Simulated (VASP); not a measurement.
**ZnSe (Stilleite): structure and properties in VASP**

Wanted: the relaxed cell of ZnSe (Stilleite) and its properties. The steps: full relaxation (rev-vdW-DF2), second relaxation, density, ELF and potential (rev-vdW-DF2), bands along the symmetry lines (rev-vdW-DF2), total and projected DOS (rev-vdW-DF2), independent-particle dielectric function (rev-vdW-DF2), bands along the symmetry lines (rev-vdW-DF2 + SOC), band structure (HSE06), band structure (TB-mBJ) and a single point (rev-vdW-DF2), changed input. The start is a cell from a database of measured crystal structures.

Main program and level: VASP 6.6.1; rev-vdW-DF2; plane waves and PAW (Zn, Se), in the first sound run; inputs show where later runs differ.

## 1. The structure

Before any relaxation, the start is as follows. It takes space group F-43m (No. 216, cubic). The conventional cell has a = 5.668 Å, b = 5.668 Å, c = 5.668 Å, α = 90.00°, β = 90.00°, γ = 90.00°. Nearest to Zn lie 4 Se at 2.45 Å. Nearest to Se lie 4 Zn at 2.45 Å. Farther neighbours and most contacts between anions are not listed.

As a file:

```cif
data_structure
_symmetry_space_group_name_H-M 'P 1'
_symmetry_Int_Tables_number 1
_cell_length_a 4.0076
_cell_length_b 4.0076
_cell_length_c 4.0076
_cell_angle_alpha 60.000
_cell_angle_beta 60.000
_cell_angle_gamma 60.000
_cell_volume 45.51
loop_
_atom_site_label
_atom_site_type_symbol
_atom_site_fract_x
_atom_site_fract_y
_atom_site_fract_z
_atom_site_occupancy
Zn1 Zn 0.00000 0.00000 0.00000 1
Se2 Se 0.25000 0.25000 0.25000 1
```

## 2. Full relaxation (rev-vdW-DF2)

Properties are meant for the cell that this level of theory prefers, so cell and atoms are relaxed first (ISIF = 3) until forces and stress are small; EDIFFG sets the threshold. rev-vdW-DF2 revises the exchange of vdW-DF2 for solids. LUSE_VDW switches on a nonlocal correlation term for dispersion.

INCAR

```
SYSTEM = ZnSe
PREC = Accurate
ENCUT = 400
EDIFF = 1E-06
NELM = 100
ISMEAR = 0
SIGMA = 0.05
LREAL = .FALSE.
ALGO = Normal
GGA = MK
AGGAC = 0
LUSE_VDW = .TRUE.
PARAM1 = 0.1234
PARAM2 = 0.711357
ZAB_VDW = -1.8867
LASPH = .TRUE.
NBANDS = 15
LORBIT = 11
LWAVE = .FALSE.
LCHARG = .FALSE.
KPAR = 2
IBRION = 2
NSW = 60
ISIF = 3
EDIFFG = -0.01
```

POSCAR

```
ZnSe
1.0
    0.0000000000      2.8338000000      2.8338000000
    2.8338000000      0.0000000000      2.8338000000
    2.8338000000      2.8338000000      0.0000000000
Zn Se
1 1
Direct
    0.0000000000      0.0000000000      0.0000000000
    0.2500000000      0.2500000000      0.2500000000
```

KPOINTS

```
Automatic mesh
0
Gamma
8 8 8
0 0 0
```

The projector-augmented-wave data sets are Zn and Se (PBE family, release 64).

Run with:

```bash
$ mpirun -np 2 vasp_std
```

What it wrote:

```text
[banner, memory and clock lines left out]
running    2 mpi-ranks, on    1 nodes
 distrk:  each k-point on    1 cores,    2 groups
 distr:  one band on    1 cores,    1 groups

 POSCAR found type information on POSCAR ZnSe
 POSCAR found :  2 types and       2 ions
|                                                                             |
|               ----> ADVICE to this user running VASP <----                  |
|                                                                             |
|     You have switched on vdW-DFT.                                           |
|     This routine was written and supplied by Jiri Klimes. We recommend      |
|     that you carefully read and cite the following publications:            |
|       J. Klimes, D.R. Bowler, A. Michelides                                 |
|          J. Phys.: Cond Matt. 22 022201 (2010)                              |
|       J. Klimes, D.R. Bowler, A. Michelides                                 |
|          Phys. Rev. B. 83, 195131 (2011)                                    |
|     and references therein.                                                 |
|                                                                             |

|                                                                             |
|               ----> ADVICE to this user running VASP <----                  |
|                                                                             |
|     You enforced a specific xc type in the INCAR file but a different       |
|     [... a line on the potential file left out ...]
|     I HOPE YOU KNOW WHAT YOU ARE DOING!                                     |
|                                                                             |

 LDA part: xc-table for (Slater+PW92), standard interpolation
 POSCAR, INCAR and KPOINTS ok, starting setup
 FFT: planning ... GRIDC
 FFT: planning ... GRID_SOFT
 FFT: planning ... GRID
 WAVECAR not read
 entering main loop
       N       E                     dE             d eps       ncg     rms          rms(c)
DAV:   1     0.809395727475E+02    0.80940E+02   -0.77438E+03   870   0.114E+03
DAV:   2     0.232866358179E+01   -0.78611E+02   -0.74801E+02  1003   0.229E+02
DAV:   3    -0.213248459141E+01   -0.44611E+01   -0.44450E+01  1024   0.568E+01
DAV:   4    -0.216619729899E+01   -0.33713E-01   -0.33709E-01  1045   0.539E+00
DAV:   5    -0.216636672889E+01   -0.16943E-03   -0.16943E-03  1101   0.340E-01    0.460E+00
DAV:   6    -0.189408933858E+01    0.27228E+00   -0.57149E-01  1272   0.247E+01    0.350E+00
DAV:   7    -0.187588444170E+01    0.18205E-01   -0.15371E-01   975   0.367E+00    0.149E+00
DAV:   8    -0.187507981816E+01    0.80462E-03   -0.37945E-03  1196   0.645E-01    0.450E-01
DAV:   9    -0.187501232858E+01    0.67490E-04   -0.87049E-04   975   0.249E-01    0.634E-02
DAV:  10    -0.187504933062E+01   -0.37002E-04   -0.10317E-04  1073   0.789E-02    0.192E-02
DAV:  11    -0.187504563596E+01    0.36947E-05   -0.18125E-05   975   0.338E-02    0.328E-03
DAV:  12    -0.187504592308E+01   -0.28712E-06   -0.17348E-06  1031   0.844E-03
   1 F= -.18750459E+01 E0= -.18750459E+01  d E =-.187505E+01
 curvature:   0.00 expect dE= 0.000E+00 dE for cont linesearch  0.000E+00
 trial: gam= 0.00000 g(F)=  0.470E-47 g(S)=  0.406E-02 ort = 0.000E+00 (trialstep = 0.100E+01)
 search vector abs. value=  0.406E-02
 bond charge predicted
       N       E                     dE             d eps       ncg     rms          rms(c)
DAV:   1    -0.193135638859E+01   -0.56311E-01   -0.65351E-01  1066   0.160E+01    0.164E+00
DAV:   2    -0.188396762146E+01    0.47389E-01   -0.14221E-01  1087   0.907E+00    0.607E-01
DAV:   3    -0.187809298125E+01    0.58746E-02   -0.53089E-03   926   0.536E-01    0.293E-01
DAV:   4    -0.187668344270E+01    0.14095E-02   -0.69333E-04  1024   0.275E-01    0.108E-01
DAV:   5    -0.187650439634E+01    0.17905E-03   -0.17814E-04  1227   0.221E-01    0.128E-02
DAV:   6    -0.187650778550E+01   -0.33892E-05   -0.55925E-05   926   0.951E-02    0.106E-02
DAV:   7    -0.187650904617E+01   -0.12607E-05   -0.55157E-06   814   0.551E-02    0.523E-03
DAV:   8    -0.187650863771E+01    0.40845E-06   -0.17099E-06   558   0.292E-02
   2 F= -.18765086E+01 E0= -.18765086E+01  d E =-.146271E-02
 trial-energy change:   -0.001463  1 .order   -0.001474   -0.004060    0.001113
 step:   0.7827(harm=  0.7849)  dis= 0.00000  next Energy=    -1.876630 (dE=-0.158E-02)
 bond charge predicted
       N       E                     dE             d eps       ncg     rms          rms(c)
DAV:   1    -0.187925029991E+01   -0.27413E-02   -0.30611E-02  1087   0.338E+00    0.361E-01
DAV:   2    -0.187697929496E+01    0.22710E-02   -0.72483E-03  1066   0.223E+00    0.130E-01
DAV:   3    -0.187670816151E+01    0.27113E-03   -0.25395E-04   961   0.147E-01    0.626E-02
DAV:   4    -0.187664084719E+01    0.67314E-04   -0.39682E-05  1052   0.804E-02    0.247E-02
DAV:   5    -0.187663177029E+01    0.90769E-05   -0.96855E-06  1242   0.508E-02    0.216E-03
DAV:   6    -0.187663183029E+01   -0.59994E-07   -0.22085E-06   695   0.173E-02
   3 F= -.18766318E+01 E0= -.18766318E+01  d E =-.158591E-02
 curvature:  -0.39 expect dE=-0.131E-05 dE for cont linesearch -0.131E-05
 trial: gam= 0.00000 g(F)=  0.294E-45 g(S)=  0.334E-05 ort =-0.117E-03 (trialstep = 0.957E+00)
 search vector abs. value=  0.335E-05
 reached required accuracy - stopping structural energy minimisation
```

Elapsed: 76 s, on 2 MPI ranks of AMD EPYC 7R43, shared host; peak memory 0.56 GiB.

Lines that name or quote the potential files are left out of all logs, and their timing lines are given in words.

OUTCAR, selected parts (step 2):

```text
ion  position               nearest neighbor table
   1  0.000  0.000  0.000-   2 2.45   2 2.45   2 2.45   2 2.45
   2  0.250  0.250  0.250-   1 2.45   1 2.45   1 2.45   1 2.45

  LATTYP: Found a face centered cubic cell.
 ALAT       =     5.6676000000

 Subroutine GETGRP returns: Found 24 space group operations
 (whereof 24 operations were pure point group operations)

The static configuration has the point symmetry T_d .

 Found     29 irreducible k-points:

   k-points           NKPTS =     29   k-points in BZ     NKDIM =     29   number of bands    NBANDS=     15

   dimension x,y,z NGX =    28 NGY =   28 NGZ =   28
   dimension x,y,z NGXF=    56 NGYF=   56 NGZF=   56

   ENCUT  =  400.0 eV  29.40 Ry    5.42 a.u.   6.54  6.54  6.54*2*pi/ulx,y,z

   NELECT =      18.0000    total number of electrons

 k-points in reciprocal lattice and weights: Automatic mesh
   0.00000000  0.00000000  0.00000000       0.002
   0.12500000  0.00000000  0.00000000       0.016
   0.25000000  0.00000000  0.00000000       0.016
   0.37500000  0.00000000  0.00000000       0.016
   0.50000000  0.00000000  0.00000000       0.008
   0.12500000  0.12500000  0.00000000       0.012
   0.25000000  0.12500000  0.00000000       0.047
   0.37500000  0.12500000  0.00000000       0.047
   0.50000000  0.12500000  0.00000000       0.047
[...]
-0.37500000  0.50000000  0.12500000       0.023
  -0.25000000  0.50000000  0.25000000       0.012

 average (electrostatic) potential at core
       1 -37.1128       2 -56.1285

 E-fermi :   1.6701

 k-point     1 :       0.0000    0.0000    0.0000
  band No.  band energies     occupation
    ...
      5      -4.8291      2.00000
      6      -4.8291      2.00000
      7       1.3999      2.00000
      8       1.3999      2.00000
      9       1.3999      2.00000
     10       2.5089      0.00000
     11       7.1741      0.00000
     12       7.1741      0.00000
     13       7.1742      0.00000
     14      11.1312      0.00000
    ...

 k-point     2 :       0.1250    0.0000    0.0000
  band No.  band energies     occupation
    ...
      5      -4.8302      2.00000
      6      -4.8302      2.00000
      7       0.0579      2.00000
      8       1.2516      2.00000
      9       1.2516      2.00000
     10       3.5295      0.00000
     11       7.0897      0.00000
     12       7.4223      0.00000
     13       7.4224      0.00000
     14      12.0078      0.00000
    ...

 k-point     3 :       0.2500    0.0000    0.0000
  band No.  band energies     occupation
    ...
      5      -4.8286      2.00000
      6      -4.8286      2.00000
      7      -1.6481      2.00000
      8       0.9344      2.00000
      9       0.9344      2.00000
     10       4.0200      0.00000
     11       7.7924      0.00000
     12       7.7925      0.00000
     13       7.8534      0.00000
     14      11.8073      0.00000
    ...

Total vdW correction in eV:      3.3263354

  Total       -0.0067989     -0.0067989     -0.0067989     -0.0000000     -0.0000000      0.0000000
  in kB       -0.2361536     -0.2361536     -0.2361536     -0.0000000     -0.0000000      0.0000000
  external PRESSURE =      -0.2361536 kB  Pullay stress =       0.0000000 kB

  energy-cutoff  :      400.00
  volume of cell :       46.13
      direct lattice vectors                 reciprocal lattice vectors
     0.000000000  2.846473514  2.846473514    -0.175655947  0.175655947  0.175655947
     2.846473514  0.000000000  2.846473514     0.175655947 -0.175655947  0.175655947
     2.846473514  2.846473514  0.000000000     0.175655947  0.175655947 -0.175655947

 POSITION                                       TOTAL-FORCE (eV/Angst)
 -----------------------------------------------------------------------------------
      0.00000      0.00000      0.00000        -0.000000     -0.000000     -0.000000
      1.42324      1.42324      1.42324         0.000000      0.000000      0.000000
 -----------------------------------------------------------------------------------
    total drift:                               -0.000000     -0.000000      0.000000

  FREE ENERGIE OF THE ION-ELECTRON SYSTEM (eV)
  ---------------------------------------------------
  free  energy   TOTEN  =        -1.8766318303 eV

  energy  without entropy=       -1.8766318303  energy(sigma->0) =       -1.87663183

Total vdW correction in eV:      3.3263300

 reached required accuracy - stopping structural energy minimisation

 total charge
# of ion       s       p       d       tot
------------------------------------------
    1        0.539   0.438   9.787  10.764
    2        1.443   2.411   0.029   3.884
--------------------------------------------------
tot          1.982   2.850   9.816  14.648

[... 3 further parts left out ...]
```

The gap is read on the k-mesh alone, so it is an upper bound where the band edges lie off the mesh. The PAW data sets were made with PBE, which is usual practice but a small mismatch for other functionals. The run keeps the 24 symmetry operations of its start, so it cannot find a distortion of lower symmetry.

Step by step:

| step | energy less that of the first step (eV) | largest force (eV/Å) | pressure (GPa) | volume (Å³) |
| --- | --- | --- | --- | --- |
| 1 | 0.0000 | 0.0000 | 0.83 | 45.51 |
| 2 | -0.0015 | 0.0000 | -0.22 | 46.30 |
| 3 | -0.0016 | 0.0000 | -0.02 | 46.13 |

| conventional cell, symmetrised | before | after | change |
| --- | --- | --- | --- |
| a (Å) | 5.668 | 5.693 | +0.4 % |
| b (Å) | 5.668 | 5.693 | +0.4 % |
| c (Å) | 5.668 | 5.693 | +0.4 % |
| volume (Å³/atom) | 22.76 | 23.06 | +1.3 % |

The relaxed structure:

```cif
data_structure
_symmetry_space_group_name_H-M 'P 1'
_symmetry_Int_Tables_number 1
_cell_length_a 4.0255
_cell_length_b 4.0255
_cell_length_c 4.0255
_cell_angle_alpha 60.000
_cell_angle_beta 60.000
_cell_angle_gamma 60.000
_cell_volume 46.13
loop_
_atom_site_label
_atom_site_type_symbol
_atom_site_fract_x
_atom_site_fract_y
_atom_site_fract_z
_atom_site_occupancy
Zn1 Zn 0.00000 0.00000 0.00000 1
Se2 Se 0.25000 0.25000 0.25000 1
```

This step gave:

* electrons: 18
* bands: 15
* irreducible k-points: 29
* symmetry operations: 24
* free energy (TOTEN): -1.877 eV
* Fermi energy: 1.670 eV
* pressure: -0.02362 GPa
* metallic: no
* valence top at k: 0, 0, 0
* conduction bottom at k: 0, 0, 0
* least direct gap at k: 0, 0, 0
* SCF cycles over all ionic steps: 26
* gap on the k-mesh: 1.109 eV
* least direct gap on the k-mesh: 1.109 eV

It ends with forces that vanish by symmetry and a pressure of -0.02 GPa. The volume lies +1.3 % from that of the database's start.

## 3. Second relaxation

The basis stayed that of the start cell while the cell moved. A rerun from the cell reached resets it; the error of the finite cutoff stays.

INCAR is that of step 2.

POSCAR

```
ZnSe
1.0
    0.0000000000      2.8464735137      2.8464735137
    2.8464735137      0.0000000000      2.8464735137
    2.8464735137      2.8464735137      0.0000000000
Zn Se
1 1
Direct
    0.0000000000      0.0000000000      0.0000000000
    0.2500000000      0.2500000000      0.2500000000
```

KPOINTS is that of step 2.

Run with:

```bash
$ mpirun -np 2 vasp_std
```

What it wrote:

```text
[banner, memory and clock lines left out]
running    2 mpi-ranks, on    1 nodes
 distrk:  each k-point on    1 cores,    2 groups
 distr:  one band on    1 cores,    1 groups

 POSCAR found type information on POSCAR ZnSe
 POSCAR found :  2 types and       2 ions
 [... a notice as in an earlier step ...]

 [... a notice as in an earlier step ...]

 LDA part: xc-table for (Slater+PW92), standard interpolation
 POSCAR, INCAR and KPOINTS ok, starting setup
 FFT: planning ... GRIDC
 FFT: planning ... GRID_SOFT
 FFT: planning ... GRID
 WAVECAR not read
 entering main loop
       N       E                     dE             d eps       ncg     rms          rms(c)
DAV:   1     0.811060222186E+02    0.81106E+02   -0.76050E+03   870   0.112E+03
DAV:   2     0.271207378242E+01   -0.78394E+02   -0.74428E+02   954   0.231E+02
DAV:   3    -0.213180580732E+01   -0.48439E+01   -0.48260E+01  1045   0.588E+01
DAV:   4    -0.216842746862E+01   -0.36622E-01   -0.36618E-01  1010   0.570E+00
DAV:   5    -0.216860895207E+01   -0.18148E-03   -0.18148E-03  1122   0.355E-01    0.449E+00
DAV:   6    -0.189611790647E+01    0.27249E+00   -0.57235E-01  1286   0.244E+01    0.342E+00
DAV:   7    -0.187837121748E+01    0.17747E-01   -0.15129E-01   975   0.363E+00    0.146E+00
DAV:   8    -0.187762480499E+01    0.74641E-03   -0.37375E-03  1152   0.624E-01    0.443E-01
DAV:   9    -0.187757239874E+01    0.52406E-04   -0.86080E-04   989   0.247E-01    0.638E-02
DAV:  10    -0.187760835517E+01   -0.35956E-04   -0.93837E-05  1059   0.767E-02    0.178E-02
DAV:  11    -0.187760607385E+01    0.22813E-05   -0.15548E-05   940   0.314E-02    0.323E-03
DAV:  12    -0.187760637018E+01   -0.29632E-06   -0.15372E-06   980   0.767E-03
   1 F= -.18776064E+01 E0= -.18776064E+01  d E =-.187761E+01
 curvature:   0.00 expect dE= 0.000E+00 dE for cont linesearch  0.000E+00
 trial: gam= 0.00000 g(F)=  0.185E-45 g(S)=  0.217E-07 ort = 0.000E+00 (trialstep = 0.100E+01)
 search vector abs. value=  0.218E-07
 reached required accuracy - stopping structural energy minimisation
```

Elapsed: 30 s, on 2 MPI ranks; peak memory 0.56 GiB; 58 s of CPU time.

Parts of OUTCAR (step 3):

```text
  LATTYP: Found a face centered cubic cell.
 ALAT       =     5.6929470274

The static configuration has the point symmetry T_d .

 Found     29 irreducible k-points:

   ENCUT  =  400.0 eV  29.40 Ry    5.42 a.u.   6.56  6.56  6.56*2*pi/ulx,y,z

   NELECT =      18.0000    total number of electrons

 E-fermi :   1.6702

 k-point     1 :       0.0000    0.0000    0.0000
  band No.  band energies     occupation
    ...
      5      -4.8302      2.00000
      6      -4.8302      2.00000
      7       1.4000      2.00000
      8       1.4000      2.00000
      9       1.4000      2.00000
     10       2.5088      0.00000
     11       7.1741      0.00000
     12       7.1741      0.00000
     13       7.1742      0.00000
     14      11.1308      0.00000
    ...

 k-point     2 :       0.1250    0.0000    0.0000
  band No.  band energies     occupation
    ...
      5      -4.8314      2.00000
      6      -4.8314      2.00000
      7       0.0579      2.00000
      8       1.2516      2.00000
      9       1.2516      2.00000
     10       3.5295      0.00000
     11       7.0897      0.00000
     12       7.4223      0.00000
     13       7.4224      0.00000
     14      12.0076      0.00000
    ...

Total vdW correction in eV:      3.3263373

  Total       -0.0005476     -0.0005476     -0.0005476     -0.0000000      0.0000000      0.0000000
  in kB       -0.0190211     -0.0190211     -0.0190211     -0.0000000      0.0000000      0.0000000
  external PRESSURE =      -0.0190211 kB  Pullay stress =       0.0000000 kB

 POSITION                                       TOTAL-FORCE (eV/Angst)
 -----------------------------------------------------------------------------------
      0.00000      0.00000      0.00000         0.000000      0.000000      0.000000
      1.42324      1.42324      1.42324        -0.000000     -0.000000     -0.000000
 -----------------------------------------------------------------------------------
    total drift:                                0.000000      0.000000      0.000000

  FREE ENERGIE OF THE ION-ELECTRON SYSTEM (eV)
  ---------------------------------------------------
  free  energy   TOTEN  =        -1.8776063702 eV

  energy  without entropy=       -1.8776063702  energy(sigma->0) =       -1.87760637

Total vdW correction in eV:      3.3263584

 total charge
# of ion       s       p       d       tot
------------------------------------------
    1        0.539   0.439   9.787  10.764
    2        1.443   2.411   0.029   3.884
--------------------------------------------------
tot          1.982   2.850   9.816  14.648

[... 6 parts as in an earlier step ...]

[... 6 further parts left out ...]
```

CONTCAR:

```
ZnSe
   1.00000000000000
     0.0000000000000000    2.8464735136999999    2.8464735136999999
     2.8464735136999999    0.0000000000000000    2.8464735136999999
     2.8464735136999999    2.8464735136999999    0.0000000000000000
  Zn              Se
     1     1
Direct
     0.0000000000000000    0.0000000000000000    0.0000000000000000
     0.2500000000000000    0.2500000000000000    0.2500000000000000
```

Little changed from the start: no atom moved by 0.005 Å and no cell edge by 0.1 %.

Numbers from this step:

```
free energy (TOTEN)             : -1.878 eV
pressure                        : -0.001902 GPa
SCF cycles over all ionic steps : 12
```

It ends with forces that vanish by symmetry and a pressure of 0.00 GPa. The volume moved by under 0.01 %: the run met its threshold at the first step.

(Continued in part 2 of 6.)

[Lines on the potential files, build, host, timing and source positions are cut from VASP's logs without a mark.]

[Logs are printed without paths, hosts, clocks, repeated set-up lines and the standing remarks that a program may print on its own settings, such as how far it seeks lower states.]

[Hosts, paths, dates, database ids (printed as entryN), source tags and the programs' standing remarks are cut or masked in the printed files.]

[A measured line is paired with the nearest computed mode of its activity, which favours agreement.]

[In band tables of VASP the shares of atoms and orbitals are scaled to a sum of 1 inside the atoms' spheres.]
